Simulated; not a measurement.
# Is this Mg2ZnO3 structure a true minimum?

It was reached by relaxing an invented guess, and it needn't be the stable form of this composition.

Method: DFT PBE, scalar-relativistic, plane waves, PAW. Plane waves to 420 eV, a k mesh through Γ of 6×6×6 on the computed 12-atom cell and Gaussian smearing (0.02 eV); no spin polarisation.

The cell below (12 atoms, space group C2/m (No. 12)) is relaxed within its symmetry.

```xyz
12
Lattice="2.6234 -4.5407 -0.0025 2.6234 4.5407 -0.0025 -1.7494 0.0000 4.9360" Properties=species:S:1:pos:R:3 pbc="T T T"
Mg   -0.8747    0.0000    2.4680
Mg    1.7487    1.5280    2.4655
Mg    1.7487   -1.5280    2.4655
Mg    2.6234    0.0000   -0.0025
Zn    2.6234    3.0312   -0.0025
Zn    2.6234   -3.0312   -0.0025
O     3.4847   -1.4940    1.2602
O     0.0127   -1.4940    3.6709
O     3.4847    1.4940    1.2602
O     0.0127    1.4940    3.6709
O     0.8978    0.0000    1.2543
O     2.5996    0.0000    3.6767
```

For the test it was strained at random (σ = 1.5 % a component), the atoms were moved at random (σ = 0.10 Å), and all was relaxed again on a coarse 4×4×4 mesh (in the run’s order of axes) with 0.10 eV smearing, with no symmetry imposed.

Question: What happens?

Answer: It returns, within 1 meV/atom of the unmoved cell on that mesh and with the same symmetry when read at 0.1 Å. So it is stable against the distortions that fit this cell and that this random move excites. Modes that don't fit the cell aren't tested.

Wall time of the runs with 12 atoms in the input, where recorded: PBE single point, 9.7 s; PBE cell relaxation (2 runs), 2.1 to 3.7 min each. They ran on one thread of Intel Xeon Platinum 8259CL (Skylake/Cascade Lake). The times give a sense of scale, and aren't a controlled comparison. The hosts were shared, so the times are rough. The program was a development build.
